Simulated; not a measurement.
Band table of YAu

```
Y Au
1.0
     3.60457    0.00000    0.00000
     0.00000    3.60457    0.00000
     0.00000    0.00000    3.60457
Y Au
1 1
Direct
  0.50000 0.50000 0.50000
  0.00000 0.00000 0.00000
```

The cell comes from a relaxation on PAW files under the same functional, begun from a database entry that needn't be the ground state.

Computed with an electronic-structure code; functional PBE, scalar-relativistic. Settings: a Γ-centred 12×12×12 k mesh, Fermi–Dirac smearing of 0.05 eV, no spin polarisation. Methods: LAPW: all electrons, basis error target 0.5 meV/atom.

Spin–orbit coupling is left out, which matters for the heavy atoms.

Path points, in fractions of the reciprocal vectors: Γ (0.000, 0.000, 0.000), X (0.000, 0.500, 0.000), M (0.500, 0.500, 0.000), R (0.500, 0.500, 0.500). The distance column jumps between branches of the path. Levels in eV from the Fermi level; bands 21 to 34, counted from the lowest band of the run. The gap is zero, the pressure -0.01 GPa.

```
# k(1/Å) point b21 b22 b23 b24 b25 b26 b27 b28 b29 b30 b31 b32 b33 b34
0.000 Γ -23.01 -23.01 -23.01 -7.41 -5.51 -5.51 -4.37 -4.37 -4.37 0.85 0.85 4.25 4.25 4.25
0.125 - -23.03 -23.01 -23.01 -7.33 -5.50 -5.47 -4.38 -4.38 -4.36 0.81 0.85 3.82 3.82 4.23
0.249 - -23.07 -23.01 -23.01 -7.09 -5.44 -5.36 -4.40 -4.40 -4.34 0.70 0.79 3.15 3.15 4.16
0.374 - -23.14 -23.01 -23.01 -6.72 -5.36 -5.17 -4.43 -4.43 -4.31 0.47 0.54 2.53 2.53 4.00
0.498 - -23.21 -23.00 -23.00 -6.25 -5.27 -4.91 -4.47 -4.47 -4.28 -0.23 0.35 2.02 2.02 3.96
0.623 - -23.27 -23.00 -23.00 -5.80 -5.18 -4.53 -4.50 -4.50 -4.24 -1.17 0.18 1.64 1.64 3.86
0.747 - -23.31 -22.99 -22.99 -5.49 -5.12 -4.52 -4.52 -4.22 -3.95 -2.17 0.06 1.41 1.41 3.79
0.872 X -23.33 -22.99 -22.99 -5.39 -5.10 -4.53 -4.53 -4.22 -3.27 -2.98 0.02 1.33 1.33 3.77
0.996 - -23.33 -23.01 -22.99 -5.37 -5.07 -4.63 -4.55 -4.25 -3.10 -2.99 0.11 1.32 1.43 3.76
1.121 - -23.32 -23.05 -22.99 -5.37 -4.95 -4.85 -4.60 -4.36 -3.03 -2.68 0.35 1.29 1.70 3.72
1.245 - -23.31 -23.10 -22.98 -5.44 -5.09 -4.68 -4.67 -4.50 -3.06 -2.11 0.72 1.18 2.11 3.68
1.370 - -23.29 -23.16 -22.97 -5.54 -5.29 -4.74 -4.65 -4.34 -3.06 -1.45 0.96 1.10 2.59 3.63
1.494 - -23.28 -23.22 -22.97 -5.63 -5.44 -4.81 -4.77 -4.00 -2.99 -0.76 0.63 1.37 3.06 3.59
1.619 - -23.27 -23.26 -22.96 -5.70 -5.54 -4.86 -4.85 -3.78 -2.85 -0.14 0.31 1.41 3.42 3.57
1.743 M -23.27 -23.27 -22.96 -5.72 -5.57 -4.88 -4.88 -3.71 -2.77 0.16 0.16 1.33 3.56 3.56
1.919 - -23.26 -23.26 -22.96 -5.68 -5.50 -4.85 -4.82 -3.83 -2.97 -0.16 0.24 1.46 3.30 3.58
2.095 - -23.24 -23.22 -22.97 -5.64 -5.30 -4.78 -4.65 -4.15 -3.57 -0.44 0.44 1.41 2.77 3.64
2.271 - -23.19 -23.17 -22.98 -5.75 -5.12 -4.68 -4.54 -4.47 -4.26 -0.25 0.62 1.23 2.36 3.74
2.447 - -23.13 -23.12 -23.00 -6.19 -5.18 -4.92 -4.57 -4.49 -4.34 0.29 0.74 1.29 2.33 3.88
2.624 - -23.08 -23.06 -23.01 -6.80 -5.34 -5.24 -4.46 -4.44 -4.32 0.65 0.80 2.11 2.76 4.05
2.800 - -23.03 -23.03 -23.01 -7.25 -5.47 -5.44 -4.39 -4.38 -4.35 0.80 0.84 3.41 3.57 4.20
2.976 Γ -23.01 -23.01 -23.01 -7.41 -5.51 -5.51 -4.37 -4.37 -4.37 0.85 0.85 4.25 4.25 4.25
3.191 - -23.03 -23.03 -23.03 -7.17 -5.43 -5.43 -4.40 -4.40 -4.34 0.81 0.81 3.00 3.76 3.76
3.407 - -23.07 -23.06 -23.06 -6.52 -5.19 -5.19 -4.50 -4.50 -4.34 0.77 0.77 1.69 2.93 2.93
3.623 - -23.12 -23.11 -23.11 -5.64 -4.87 -4.87 -4.65 -4.65 -4.54 0.70 0.70 1.40 2.30 2.30
3.838 - -23.17 -23.16 -23.16 -5.05 -4.79 -4.79 -4.52 -4.52 -4.45 0.16 0.16 2.09 2.48 2.48
4.054 - -23.21 -23.20 -23.20 -5.11 -4.88 -4.88 -4.17 -4.17 -3.52 -0.66 -0.66 2.68 3.35 3.35
4.270 - -23.24 -23.24 -23.24 -5.02 -4.92 -4.92 -3.84 -3.84 -2.49 -1.38 -1.38 1.10 4.45 4.45
4.485 R -23.25 -23.25 -23.25 -4.93 -4.93 -4.93 -3.68 -3.68 -1.69 -1.69 -1.69 -0.10 5.19 5.19
4.661 - -23.25 -23.23 -23.23 -4.99 -4.93 -4.93 -3.85 -3.75 -2.23 -1.56 -1.44 0.79 4.47 4.81
4.837 - -23.26 -23.20 -23.20 -5.11 -4.92 -4.90 -4.18 -4.02 -2.80 -1.32 -0.87 2.38 3.39 3.97
5.014 - -23.27 -23.15 -23.15 -5.18 -4.89 -4.84 -4.51 -4.41 -3.01 -1.27 -0.20 2.35 3.39 3.95
5.190 - -23.29 -23.09 -23.09 -5.15 -4.98 -4.77 -4.76 -4.59 -3.06 -1.65 0.43 1.43 3.29 3.35
5.366 - -23.31 -23.04 -23.04 -5.19 -4.98 -4.96 -4.66 -4.46 -3.05 -2.31 0.69 0.93 2.33 3.58
5.542 - -23.32 -23.01 -23.01 -5.34 -5.06 -4.71 -4.57 -4.29 -3.00 -2.96 0.19 1.23 1.61 3.74
5.718 X -23.33 -22.99 -22.99 -5.39 -5.10 -4.53 -4.53 -4.22 -3.27 -2.98 0.02 1.33 1.33 3.77
6.950 R -23.25 -23.25 -23.25 -4.93 -4.93 -4.93 -3.68 -3.68 -1.69 -1.69 -1.69 -0.10 5.19 5.19
7.075 - -23.25 -23.25 -23.23 -4.96 -4.93 -4.93 -3.81 -3.68 -1.96 -1.62 -1.62 0.41 4.64 5.18
7.199 - -23.25 -23.25 -23.19 -5.04 -4.93 -4.93 -4.16 -3.69 -2.31 -1.42 -1.42 1.43 3.73 5.16
7.324 - -23.26 -23.26 -23.14 -5.17 -4.92 -4.92 -4.62 -3.69 -2.52 -1.11 -1.11 2.64 2.89 5.14
7.448 - -23.26 -23.26 -23.07 -5.31 -5.07 -4.91 -4.91 -3.70 -2.64 -0.73 -0.73 2.21 3.91 4.77
7.573 - -23.27 -23.27 -23.02 -5.44 -5.42 -4.89 -4.89 -3.70 -2.71 -0.32 -0.32 1.72 4.18 4.18
7.697 - -23.27 -23.27 -22.98 -5.64 -5.53 -4.88 -4.88 -3.71 -2.75 0.02 0.02 1.43 3.74 3.74
7.822 M -23.27 -23.27 -22.96 -5.72 -5.57 -4.88 -4.88 -3.71 -2.77 0.16 0.16 1.33 3.56 3.56
```

Timing: the run behind this (2 atoms in its input) needed 48 s on one thread of Arm Neoverse V1, with a peak memory of 0.47 GiB. Launch command: `dft run input.yaml --threads 1 --pin off --max-ram 2048MiB --backend cpu --events-out ev --progress --plain --runs-dir out`. The host was shared, and the program was a development build.
